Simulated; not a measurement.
Equation of state of zirconium, diamond

These are results of an electronic-structure code, DFT, PBEsol, plane waves (420 eV) with PAW, scalar-relativistic, not measurements. (PAW data from PBE, frozen cores regenerated.)

The cell is scaled uniformly from the relaxed one, with fractional coordinates and shape fixed. Energies are extrapolated to zero smearing, pressures are those at the given smearing. Magnetic state: spin not included.

```tsv
V (Å³/atom)	E − E₀ (meV/atom)	P (GPa)
25.524	54.4	5.90
26.684	21.4	3.49
27.844	4.6	1.55
29.004	0.4	-0.04
30.164	6.9	-1.42
31.325	23.4	-2.61
32.485	48.5	-3.58
```

(1) Fit a third-order Birch-Murnaghan equation.

Results:

(1) V₀ = 28.84 Å³/atom, B₀ = 39 GPa, B₀′ = 2.8.

Cost: 7 timed runs behind this (PBEsol equation of state; inputs of 2 atoms) took 1.1 to 1.5 s of wall time each (median 1.3 s), on 2 threads of Arm Neoverse V1. The hosts were shared, so the times are rough. The program was a development build.
